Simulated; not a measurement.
**H-SiSi-Cl chair bilayer (like faces together) in a perpendicular field**

Aim: how the H-SiSi-Cl chair bilayer (like faces together) screens a field along its normal, and what the field does to its bands. A positive field points along +c.

Program: an electronic-structure code. Level of theory: plane-wave DFT, RPBE-D3(BJ), built-in PAW, in the first sound run; inputs show where later runs differ. Results are calculated unless marked as measured.

Most raw output is cut from this account.

## 1. The starting structure

The cell holds 8 atoms: 2 Cl, 4 Si and 2 H. Its edges and angles: a = 3.663 Å, b = 3.663 Å, c = 28.880 Å, α = 90.0°, β = 90.0°, γ = 120.0°. Regions: layer 1: H-SiSi-Cl chair, 4 atoms (1 Cl, 2 Si and 1 H); layer 2: H-SiSi-Cl chair, 4 atoms (1 Cl, 2 Si and 1 H). Vacuum lies along c.

## 2. Relaxation

The starting cell is a guess, so the in-plane lattice and the atoms are relaxed first, with the slab cut off from its images along the normal. The program lengthens the vector along the normal by itself, so c and the volume that it reports differ from the typed ones.

Input file input.yaml:

```yaml
crystal:
  lattice:
    - [3.663, 0.0, 0.0]
    - [-1.8315, 3.1722510541, 0.0]
    - [0.0, 0.0, 28.88]
  atoms:
    - { symbol: Cl, position: [0.6666666667, 0.3333333333, 0.311634349] }
    - { symbol: Si, position: [0.6666666667, 0.3333333333, 0.3853878116] }
    - { symbol: Si, position: [0.3333333333, 0.6666666667, 0.4110110803] }
    - { symbol: H, position: [0.3333333333, 0.6666666667, 0.4601800554] }
    - { symbol: Cl, position: [0.0, 0.0, 0.688365651] }
    - { symbol: Si, position: [0.0, 0.0, 0.6146121884] }
    - { symbol: Si, position: [0.6666666667, 0.3333333333, 0.5889889197] }
    - { symbol: H, position: [0.6666666667, 0.3333333333, 0.5398199446] }
  periodic: [true, true, false]
kpoints:
  mp_grid: { grid: [12, 12, 1] }
hamiltonian:
  xc: rpbe
  dispersion: d3bj
scf:
  occupations: { method: fermi_dirac, width: 0.05 }
  convergence: { dr2_threshold: 1.0e-09 }
relax:
  f_tol: 0.004
  max_steps: 90
  cell: {}
output:
  write_potential: true
  write_density: true
  volumetric_format: npy
```

Command:

```console
> dft run input.yaml --threads 4 --pin off --max-ram 6144MiB --backend cpu --events-out ev --progress --plain --runs-dir out
```

Elapsed: 2.1 min, on 4 threads of Arm Neoverse V1, shared host; peak memory 0.9 GiB; 8 min of CPU time.

Relaxation path:

| step | energy less that of the first step (eV) | largest force component (eV/Å) | volume (Å³) |
| --- | --- | --- | --- |
| 1 | 0.0000 | 1.7689 | 529.41 |
| 2 | -0.3846 | 0.5576 | 555.67 |
| 3 | -0.4444 | 0.1018 | 568.12 |
| 4 | -0.4538 | 0.0952 | 573.58 |
| 5 | -0.4601 | 0.1232 | 575.29 |
| 6 | -0.4649 | 0.0715 | 574.91 |
| 7 | -0.4663 | 0.0155 | 575.19 |
| 8 | -0.4663 | 0.0314 | 575.73 |
| 9 | -0.4664 | 0.0256 | 576.02 |
| 10 | -0.4664 | 0.0099 | 576.28 |
| 11 | -0.4664 | 0.0027 | 576.23 |
| 12* | -0.4713 | 0.0028 | 576.23 |
| 13 | -0.4713 | 0.0062 | 576.81 |
| 14 | -0.4713 | 0.0039 | 577.01 |
| 15* | -0.4713 | 0.0039 | 577.01 |

Relaxation steps marked * repeat the geometry before them on a plane-wave basis chosen anew for their cell, so energy and pressure can jump there.

The run keeps the 6 symmetry operations that it works with, so distortions that break them were not tested.

| cell as run | before | after | change |
| --- | --- | --- | --- |
| a (Å) | 3.663 | 3.824 | +4.4 % |
| b (Å) | 3.663 | 3.824 | +4.4 % |

The atoms that moved most (Å, along periodic axes as changes of fractional coordinates times the final cell, across vacuum about the mean position):

| atom | dx | dy | dz | length |
| --- | --- | --- | --- | --- |
| Cl5 | 0.000 | 0.000 | -0.980 | 0.980 |
| Cl1 | 0.000 | 0.000 | 0.977 | 0.977 |
| H4 | 0.000 | 0.000 | 0.958 | 0.958 |
| H8 | 0.000 | 0.000 | -0.955 | 0.955 |
| Si6 | 0.000 | 0.000 | -0.914 | 0.914 |
| Si2 | 0.000 | 0.000 | 0.912 | 0.912 |
| Si3 | 0.000 | 0.000 | 0.889 | 0.889 |
| Si7 | 0.000 | 0.000 | -0.888 | 0.888 |

Final coordinates:

```cif
data_structure
_symmetry_space_group_name_H-M 'P 1'
_symmetry_Int_Tables_number 1
_cell_length_a 3.8241
_cell_length_b 3.8241
_cell_length_c 45.5600
_cell_angle_alpha 90.000
_cell_angle_beta 90.000
_cell_angle_gamma 120.000
_cell_volume 577.01
loop_
_atom_site_label
_atom_site_type_symbol
_atom_site_fract_x
_atom_site_fract_y
_atom_site_fract_z
_atom_site_occupancy
Cl1 Cl 0.66667 0.33333 0.21900 1
Si2 Si 0.66667 0.33333 0.26431 1
Si3 Si 0.33333 0.66667 0.28005 1
H4 H 0.33333 0.66667 0.31273 1
Cl5 Cl 0.00000 0.00000 0.41485 1
Si6 Si 0.00000 0.00000 0.36954 1
Si7 Si 0.66667 0.33333 0.35387 1
H8 H 0.66667 0.33333 0.32121 1
```

The lattice constant a goes from 3.663 to 3.824 Å.

## 3. Single point, field 0

A sawtooth potential applies the field, turning back in the middle of the vacuum. With the dipole correction the typed value is the field outside the slab. The induced dipole is small, so the SCF threshold is tight.

The cell differs from the one that the last finished run ended in (c 45.560 → 26.923 Å).

Input file input.yaml:

```yaml
crystal:
  lattice:
    - [3.82413155, 0.0, 0.0]
    - [-1.912065775, 3.3117950697, 0.0]
    - [0.0, 0.0, 26.9229453876]
  atoms:
    - { symbol: Cl, position: [0.6666666667, 0.3333333333, 0.3342873475] }
    - { symbol: Si, position: [0.6666666667, 0.3333333333, 0.4109746418] }
    - { symbol: Si, position: [0.3333333333, 0.6666666667, 0.437611277] }
    - { symbol: H, position: [0.3333333333, 0.6666666667, 0.4929067637] }
    - { symbol: Cl, position: [0.0, 0.0, 0.6657126525] }
    - { symbol: Si, position: [0.0, 0.0, 0.5890394027] }
    - { symbol: Si, position: [0.6666666667, 0.3333333333, 0.5625184601] }
    - { symbol: H, position: [0.6666666667, 0.3333333333, 0.5072638026] }
kpoints:
  mp_grid: { grid: [18, 18, 1] }
  band_path:
    path: [[0, 0, 0], [0.5, 0, 0], [0.33333333, 0.33333333, 0], [0, 0, 0]]
    npoints: 16
hamiltonian:
  xc: rpbe
  dispersion: d3bj
scf:
  occupations: { method: fermi_dirac, width: 0.05 }
  convergence: { dr2_threshold: 1.0e-10 }
efield:
  axis: 3
  dipole_correction: true
  ramp_position: 0.97
  ramp_width: 0.06
  amplitude: 0
output:
  dos: { projected: true, e_range: [-6, 5] }
  bader: true
  write_potential: true
  write_density: true
  volumetric_format: npy
  elf: true
```

Elapsed: 46 s, on 4 threads; peak memory 0.74 GiB; 3 min of CPU time.

This step gave:

- dipole along the normal: 0.003047 e·Å
- gap along the path: 1.364 eV
- smallest direct gap along the path: 1.364 eV
- step between the vacuum levels: -0.04354 eV
- ionisation energy, upper face: 5.882 eV
- electron affinity, upper face: 4.518 eV
- ionisation energy, lower face: 5.925 eV
- gap, the smaller of path and mesh: 1.364 eV

Running mean over a fixed 2.5 Å (it still follows the layers) of the planar mean; the ramp of the sawtooth is left out. Electron's electrostatic potential energy less the Fermi level against z:

| z (Å) | electron's electrostatic potential energy less the Fermi level (eV) |
| --- | --- |
| 3.5 | 5.21 |
| 4.0 | 5.21 |
| 4.5 | 5.21 |
| 5.0 | 5.21 |
| 5.5 | 5.21 |
| 6.0 | 5.20 |
| 6.5 | 5.16 |
| 7.0 | 4.91 |
| 7.5 | 3.79 |
| 8.0 | 2.06 |
| 8.5 | 0.864 |
| 9.0 | 0.0861 |
| 9.5 | -1.48 |
| 10.0 | -3.49 |
| 10.5 | -5.20 |
| 11.0 | -6.50 |
| 11.5 | -6.97 |
| 12.0 | -6.11 |
| 12.5 | -4.09 |
| 13.0 | -1.45 |
| 13.5 | -0.308 |
| 14.0 | -1.82 |
| 14.5 | -4.49 |
| 15.0 | -6.34 |
| 15.5 | -7.00 |
| 16.0 | -6.37 |
| 16.5 | -5.01 |
| 17.0 | -3.24 |
| 17.5 | -1.21 |
| 18.0 | 0.189 |
| 18.5 | 0.949 |
| 19.0 | 2.27 |
| 19.5 | 3.98 |
| 20.0 | 4.94 |
| 20.5 | 5.13 |
| 21.0 | 5.16 |
| 21.5 | 5.16 |
| 22.0 | 5.16 |
| 22.5 | 5.16 |
| 23.0 | 5.16 |
| 23.5 | 5.16 |

The density of states has structure finer than the step of the table below, so its rows give means over 0.2 eV, whole bins alone (the curve runs from -6 to 2.63 eV). Peaks (eV: height): -5.23: 11.7, -4.57: 12.0, -4.29: 7.24, -3.68: 6.89, -3.30: 14.5, -3.11: 12.9, 2.24: 6.78.

Density of states against energy, zero at the Fermi level of the run, which the smearing sets inside the gap; means over each step:

| energy (eV) | density of states (states/eV a cell) |
| --- | --- |
| -5.8 | 0 |
| -5.6 | 2.43 |
| -5.4 | 3.38 |
| -5.2 | 4.97 |
| -5.0 | 3.18 |
| -4.8 | 3.38 |
| -4.6 | 8.02 |
| -4.4 | 6.53 |
| -4.2 | 5.53 |
| -4.0 | 4.50 |
| -3.8 | 5.05 |
| -3.6 | 5.50 |
| -3.4 | 6.36 |
| -3.2 | 9.24 |
| -3.0 | 4.32 |
| -2.8 | 2.71 |
| -2.6 | 3.14 |
| -2.4 | 3.37 |
| -2.2 | 3.66 |
| -2.0 | 4.26 |
| -1.8 | 3.41 |
| -1.6 | 2.24 |
| -1.4 | 1.68 |
| -1.2 | 1.29 |
| -1.0 | 1.10 |
| -0.8 | 0.508 |
| -0.6 | 0 |
| -0.4 | 0 |
| -0.2 | 0 |
| 0.0 | 0 |
| 0.2 | 0 |
| 0.4 | 0 |
| 0.6 | 0.00871 |
| 0.8 | 0.153 |
| 1.0 | 0.387 |
| 1.2 | 2.17 |
| 1.4 | 2.47 |
| 1.6 | 1.98 |
| 1.8 | 2.02 |
| 2.0 | 2.26 |
| 2.2 | 4.64 |
| 2.4 | 3.97 |

Projected DOS per atom over height of the atomic layer and energy from the Fermi level. Layers: Cl Si Si H2 Si Si Cl from below.

Ten even steps from '_' (0.00 states/eV) to '@' (2.18 states/eV), each cell a mean:
```
__--..__..--..
__::..__::::__
__....__....__
__....__....__
______________
______________
______________
______________
______________
____..__..____
......__......
--..--__--..--
--..::__::..--
==__..__..__--
%%......::..@@
@@::..__..::@@
**::..__::::**
++::::..::::**
##----..----##
::::::__::::--
::::::..--::::
______________
```
Columns: height of the atomic layer (Å) from 9 to 17.9 (not evenly spaced); rows upwards: energy from the Fermi level (eV) from -5.96 to 2.59.

The electronic bands at the labelled points (eV, zero at the Fermi level of the run, which the smearing sets inside the gap):

| point | band 13 | band 14 | band 15 | band 16 | band 17 | band 18 | band 19 | band 20 |
| --- | --- | --- | --- | --- | --- | --- | --- | --- |
| Γ | -0.81 | -0.81 | -0.72 | -0.72 | 0.65 | 1.55 | 2.90 | 2.90 |
| halfway | -2.89 | -2.24 | -1.57 | -1.41 | 1.24 | 1.78 | 2.43 | 3.61 |
| M | -3.38 | -3.17 | -2.00 | -1.83 | 1.04 | 1.22 | 2.24 | 2.99 |
| halfway | -3.29 | -3.20 | -2.60 | -2.42 | 2.33 | 2.53 | 2.96 | 3.18 |
| K | -3.31 | -3.13 | -2.98 | -2.75 | 2.33 | 2.90 | 3.55 | 4.28 |
| halfway | -2.94 | -2.44 | -2.04 | -1.91 | 1.79 | 2.86 | 3.36 | 3.46 |
| Γ | -0.81 | -0.81 | -0.72 | -0.72 | 0.65 | 1.55 | 2.90 | 2.90 |

ELF in the ca plane at fractional y = 0.333, with atoms of Cl and Si and H within 0.2 Å of it. It is the smooth field of the valence electrons, not physical close to the nuclei.

Ten even steps from '0' (0.00 × 1e-1) to '9' (9.97 × 1e-1), each cell a mean:
```
00000000000000025788863368884101344578852023
00000000000000136888876435774116997457752000
00000000000000137875578523342149998333442000
00000000000000137874578523232149998332441000
00000000000000136888877435663127997346752000
00000000000000025788864368874102454578862013
00000000000000002466531258874210012578752146
00000000000000000000000146653232001356632357
00000000000000000000000136653332001356532357
00000000000000002455421257874210002578742246
```
Columns run along c (16.0 Å, from fractional 0.08 to 0.67 of the cell), rows up along a (3.8 Å). Atoms in or near the plane, at fractional coordinates: Cl at (0.33, 0.67), Si at (0.41, 0.67), Si at (0.56, 0.67), H at (0.51, 0.67).

Electrostatic potential energy in the ca plane at fractional y = 0.333, with atoms of Cl and Si and H within 0.2 Å of it. With pseudopotentials it is smooth inside the atoms' cores, unlike the true potential.

Ten even steps from '0' (-52 eV) to '9' (4 eV), each cell a mean:
```
99999999999988998877889999998778899999999999
99999999998633687423689998885225899999999999
99999999997200265000379984461002789999999999
99999999997200265000379973461002789999999999
99999999998522577312689998874125899999999999
99999999999887898777889999988778899999999999
99999999999999999988889999999888899999999999
99999999999999999998888999999988889999999999
99999999999999999998888999999988889999999999
99999999999999999988889999999888899999999999
```
Columns run along c (16.0 Å, from fractional 0.17 to 0.76 of the cell; values clipped at the 3rd and 97th percentile), rows up along a (3.8 Å). Atoms in or near the plane, at fractional coordinates: Cl at (0.33, 0.67), Si at (0.41, 0.67), Si at (0.56, 0.67), H at (0.51, 0.67).

Valence density in the ca plane at fractional y = 0.333, with atoms of Cl and Si and H within 0.2 Å of it. It is the smooth field of the valence electrons, not physical close to the nuclei.

Ten steps, logarithmic in the rise over the least value, from '0' (0.0 e/Å³) to '9' (1.7 e/Å³), each cell a mean:
```
00000000124677655567654334455676643334321000
00000000146899976667654346666667643222211000
00000000247999987645654468987556642111100000
00000000247988997645654469987446642111100000
00000000146999977666654356776666643222210000
00000000125788765667654334456676643333321000
00000000012455444566654333334566544455532100
00000000001222223455554332224556544566643100
00000000001122222455554332223555544566643100
00000000012344433456654332334566544455542100
```
Columns run along c (16.0 Å, from fractional 0.17 to 0.76 of the cell), rows up along a (3.8 Å). Atoms in or near the plane, at fractional coordinates: Cl at (0.33, 0.67), Si at (0.41, 0.67), Si at (0.56, 0.67), H at (0.51, 0.67).

The gap is 1.36 eV, with the valence edge 5.88 eV and the conduction edge 4.52 eV under the upper vacuum level.

## 4. Single point, field 0.1 V/Å

Edit input.yaml of step 3 so:

```diff
@@ -30,6 +30,4 @@
   ramp_width: 0.06
-  amplitude: 0
+  amplitude: 0.1
 output:
-  dos: { projected: true, e_range: [-6, 5] }
-  bader: true
   write_potential: true
@@ -37,2 +35 @@
   volumetric_format: npy
-  elf: true
```

Elapsed: 19 s, on 4 threads; peak memory 0.73 GiB; 74 s of CPU time.

The dipole is 0.0658 e·Å, 0.0627 e·Å from its value without field, and the gap 1.348 eV.

## 5. Atoms held, field -0.1 V/Å

Edit input.yaml of step 4 so:

```diff
@@ -30,3 +30,3 @@
   ramp_width: 0.06
-  amplitude: 0.1
+  amplitude: -0.1
 output:
```

The job ended after 19 s (4 threads; peak memory 0.72 GiB).

The dipole is -0.0597 e·Å, -0.0627 e·Å from its value without field, and the gap 1.344 eV.

## 6. Atoms held, field 0.5 V/Å

Edit input.yaml of step 5 so:

```diff
@@ -30,3 +30,3 @@
   ramp_width: 0.06
-  amplitude: -0.1
+  amplitude: 0.5
 output:
```

Elapsed: 21 s, on 4 threads; peak memory 0.73 GiB; 83 s of CPU time.

The dipole is 0.317 e·Å, 0.314 e·Å from its value without field, and the gap 1.155 eV.

## 7. Atoms held, field -0.3 V/Å

Edit input.yaml of step 6 so:

```diff
@@ -30,4 +30,6 @@
   ramp_width: 0.06
-  amplitude: 0.5
+  amplitude: -0.3
 output:
+  dos: { projected: true, e_range: [-6, 5] }
+  bader: true
   write_potential: true
@@ -35 +37,2 @@
   volumetric_format: npy
+  elf: true
```

Elapsed: 49 s, on 4 threads; peak memory 0.72 GiB; 3.2 min of CPU time.

The dipole is -0.185 e·Å, -0.188 e·Å from its value without field, and the gap 1.264 eV.

## 8. Response, atoms held

This step: plane-wave DFT, RPBE-D3(BJ), built-in PAW; response to a field along the normal, atoms held.

The dipoles give the slope, and the difference of two potentials shows where the field is screened.

This step gave:

* equivalent conductor thickness p/(ε₀AE): 8.961 Å
* distance between the outer atoms: 8.923 Å

Dipole of the cell against applied field:

| applied field (V/Å) | dipole of the cell (e·Å) |
| --- | --- |
| -0.300 | -0.185 |
| -0.100 | -0.0597 |
| 0.000 | 0.00305 |
| 0.100 | 0.0658 |
| 0.500 | 0.317 |

Local field over the applied field, running mean. From the potentials at -0.1 and 0.1 V/Å; running mean over 2.5 Å. Table of local field over applied field by z:

| z (Å) | local field over applied field |
| --- | --- |
| 4.5 | 1.000 |
| 5.0 | 0.999 |
| 5.5 | 0.997 |
| 6.0 | 0.990 |
| 6.5 | 0.966 |
| 7.0 | 0.899 |
| 7.5 | 0.766 |
| 8.0 | 0.601 |
| 8.5 | 0.439 |
| 9.0 | 0.308 |
| 9.5 | 0.230 |
| 10.0 | 0.182 |
| 10.5 | 0.142 |
| 11.0 | 0.135 |
| 11.5 | 0.142 |
| 12.0 | 0.140 |
| 12.5 | 0.173 |
| 13.0 | 0.231 |
| 13.5 | 0.257 |
| 14.0 | 0.225 |
| 14.5 | 0.167 |
| 15.0 | 0.142 |
| 15.5 | 0.146 |
| 16.0 | 0.138 |
| 16.5 | 0.149 |
| 17.0 | 0.189 |
| 17.5 | 0.240 |
| 18.0 | 0.327 |
| 18.5 | 0.464 |
| 19.0 | 0.627 |
| 19.5 | 0.791 |
| 20.0 | 0.913 |
| 20.5 | 0.972 |
| 21.0 | 0.992 |
| 21.5 | 0.998 |
| 22.0 | 0.999 |
| 22.5 | 1.000 |

Electrons, planar mean, per unit field. Table of induced electron density by z:

| z (Å) | induced electron density (e/Å³ per V/Å) |
| --- | --- |
| 4.5 | 4.9e-7 |
| 5.0 | 2.2e-6 |
| 5.5 | 9.0e-6 |
| 6.0 | 3.6e-5 |
| 6.5 | 1.4e-4 |
| 7.0 | 4.7e-4 |
| 7.5 | 0.00142 |
| 8.0 | 0.00342 |
| 8.5 | 0.00347 |
| 9.0 | 3.2e-4 |
| 9.5 | -1.1e-4 |
| 10.0 | -0.00135 |
| 10.5 | 5.8e-4 |
| 11.0 | 0.00301 |
| 11.5 | -4.0e-4 |
| 12.0 | -0.00267 |
| 12.5 | -4.3e-4 |
| 13.0 | 2.2e-4 |
| 13.5 | 1.0e-4 |
| 14.0 | -2.6e-4 |
| 14.5 | 5.7e-4 |
| 15.0 | 0.00263 |
| 15.5 | -1.8e-4 |
| 16.0 | -0.00302 |
| 16.5 | -1.0e-4 |
| 17.0 | 0.00126 |
| 17.5 | 1.8e-5 |
| 18.0 | -8.2e-4 |
| 18.5 | -0.00376 |
| 19.0 | -0.00309 |
| 19.5 | -0.00121 |
| 20.0 | -3.9e-4 |
| 20.5 | -1.1e-4 |
| 21.0 | -3.0e-5 |
| 21.5 | -7.3e-6 |
| 22.0 | -1.7e-6 |
| 22.5 | -4.1e-7 |

The smaller of the gaps on the path and on the k-mesh, counted as 0 under 0.03 eV. Gap against applied field:

| applied field (V/Å) | gap (eV) |
| --- | --- |
| -0.300 | 1.26 |
| -0.100 | 1.34 |
| 0.000 | 1.36 |
| 0.100 | 1.35 |
| 0.500 | 1.15 |

By hand: between -0.1 and 0.1 V/Å the dipole changes by 0.1254 e·Å, a slope of 0.6272 e·Å²/V. A perfect conductor of thickness t has p = ε₀AEt, so t = 180.95 × 0.6272 / 12.665 = 8.96 Å (e/ε₀ = 180.95 V·Å, A in Å²).

The induced dipole is that of a conductor 8.96 Å thick.

## 9. Same geometry, cutoff 420 eV, functional LDA

This step: plane-wave DFT, LDA, built-in PAW.

The geometry is kept and the functional is LDA; other changes against the main runs: SCF threshold 1.0e-10 → 1.0e-09 eV, k-mesh 18×18×1 → 6×6×1 and no dispersion term, which doesn't act on the electrons.

Edit input.yaml of step 7 so:

```diff
@@ -15,12 +15,8 @@
 kpoints:
-  mp_grid: { grid: [18, 18, 1] }
-  band_path:
-    path: [[0, 0, 0], [0.5, 0, 0], [0.33333333, 0.33333333, 0], [0, 0, 0]]
-    npoints: 16
+  mp_grid: { grid: [6, 6, 1] }
 hamiltonian:
-  xc: rpbe
-  dispersion: d3bj
+  xc: lda
 scf:
   occupations: { method: fermi_dirac, width: 0.05 }
-  convergence: { dr2_threshold: 1.0e-10 }
+  convergence: { dr2_threshold: 1.0e-09 }
 efield:
@@ -30,6 +26,4 @@
   ramp_width: 0.06
-  amplitude: -0.3
+  amplitude: 0.1
 output:
-  dos: { projected: true, e_range: [-6, 5] }
-  bader: true
   write_potential: true
@@ -37,2 +31 @@
   volumetric_format: npy
-  elf: true
```

Run time: 2.6 s. Hardware: 4 threads; peak memory 0.5 GiB; 9.8 s of CPU time.

This step gave:

* dipole along the normal: 0.06511 e·Å

The dipole is 0.0651 e·Å.

## 10. Same geometry, cutoff 420 eV, functional LDA (run 2)

The same run in the opposite field.

Edit input.yaml of step 9 so:

```diff
@@ -26,3 +26,3 @@
   ramp_width: 0.06
-  amplitude: 0.1
+  amplitude: -0.1
 output:
```

Wall time 2.7 s (4 threads); peak memory 0.5 GiB.

The dipole is -0.0617 e·Å.

## 11. Response at this level

This step: plane-wave DFT, LDA, built-in PAW; response to a field along the normal, atoms held.

The two signs of the field give the slope at this level.

Numbers from this step:

| Property | Result |
| --- | --- |
| equivalent conductor thickness p/(ε₀AE) | 9.059 Å |

The induced dipole is that of a conductor 9.06 Å thick.

## 12. Same geometry, cutoff 420 eV, functional PBE

This step: plane-wave DFT, PBE, built-in PAW.

The geometry is kept and the functional is PBE; other changes against the main runs: SCF threshold 1.0e-10 → 1.0e-09 eV, k-mesh 18×18×1 → 6×6×1 and no dispersion term, which doesn't act on the electrons.

Edit input.yaml of step 10 so:

```diff
@@ -17,3 +17,3 @@
 hamiltonian:
-  xc: lda
+  xc: pbe
 scf:
@@ -26,3 +26,3 @@
   ramp_width: 0.06
-  amplitude: -0.1
+  amplitude: 0.1
 output:
```

Run time: 2.8 s. Hardware: 4 threads; peak memory 0.52 GiB; 10 s of CPU time.

The dipole is 0.0656 e·Å.

## 13. Same geometry, cutoff 420 eV, functional PBE (run 2)

Edit input.yaml of step 12 so:

```diff
@@ -26,3 +26,3 @@
   ramp_width: 0.06
-  amplitude: 0.1
+  amplitude: -0.1
 output:
```

The job ended after 2.9 s (4 threads; peak memory 0.52 GiB).

The dipole is -0.0603 e·Å.

## 14. Response at this level

This step: plane-wave DFT, PBE, built-in PAW; response to a field along the normal, atoms held.

The induced dipole is that of a conductor 8.99 Å thick.

(Continued in part 2 of 2.)

[Logs are printed without paths, hosts, clocks, repeated set-up lines and the standing remarks that a program may print on its own settings, such as how far it seeks lower states.]

[Hosts, paths, dates, database ids (printed as entryN), source tags and the programs' standing remarks are cut or masked in the printed files.]

[Maps of the electrostatic potential energy from the program leave out the sawtooth potential of an applied field or a dipole correction, so their vacuum need not be flat; planar profiles and work functions include it.]

[The density of states shown here was stored with 400 of the rows of the run's finer table, so its peaks can read low, often by over a quarter, or be missed, and its means over a window can be off by a tenth or more.]
